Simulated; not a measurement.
Theory: DFT PBE, scalar-relativistic, plane waves, PAW. All cells share a 420 eV cutoff and Γ-centred k meshes spaced about 0.3 Å⁻¹ or finer (0.25 for metals, 2π included). No spin polarisation.

Relaxed structures of Cd3O, with energies over the first row. Coordination counts Cd atoms around O (those within 1.25 times the shortest such distance or 1.15 times the sum of covalent radii, 1.27 where that leaves under three; a plus sign parts nearer from farther groups).

```
#   form            sites  V (Å³/atom)  coordination  ΔE (meV/atom)
1  P-6m2  Cd 1f, 2h; O 1e         18.3           O 6              0
2   Immm  Cd 4i, 2c; O 2b         19.2         O 4+2             49
3   Cmcm  Cd 8g, 4a; O 4c         20.3           O 4             75
```

A further structure, relaxed alike:

```
Cd O
1.0
     5.29227    0.00000    0.00000
    -2.64613    4.58324    0.00000
     0.00000    0.00000    6.28040
Cd O
6 2
Direct
  0.34732 0.00000 0.25000
  0.00000 0.34732 0.25000
  0.65268 0.65268 0.25000
  0.65268 0.00000 0.75000
  0.00000 0.65268 0.75000
  0.34732 0.34732 0.75000
  0.00000 0.00000 0.00000
  0.00000 0.00000 0.50000
```

Q: Place it among the others.

A: It is the lowest, 17 meV/atom below row 1, with space group P6_3/mcm (No. 193) and 19.0 Å³/atom. Counting Cd atoms around O, this cell and row 1 both have O 6. Cd has 2 O at 2.42 Å, 4 Cd at 2.99 Å, 2 Cd at 3.18 Å and 6 Cd at 3.53–3.64 Å; O has 6 Cd at 2.42 Å.

The k mesh leaves some 4 meV/atom of noise in the energy of each metallic cell. Trial moments fell under 0.15 μB along the way in P6_3/mcm, P-6m2, Immm and Cmcm; another start might hold them. With atoms moved at random, the further cell came back. Row 1, row 2 and row 3 had no clear such test and can be saddle points. Some candidate types were left out of the draw beforehand, so a known form may be missing.

Wall-clock times, where recorded: PBE single point (8 runs, 4 to 8 atoms), 13 to 67 s each on one thread; PBE cell relaxation (4 runs, 4 to 8 atoms), 85 s to 8.4 min each on one thread; PBE phonon run, 7.3 min on 3 threads. They ran on AMD EPYC 7R43 (Zen 3). Launch command of the longest: `dft run input.yaml --threads 1 --pin off --max-ram 2560MiB --backend cpu --events-out ev --progress --plain --runs-dir out`. The times give a sense of scale, and aren't a controlled comparison. The hosts were shared, so the times are rough. The program was a development build.
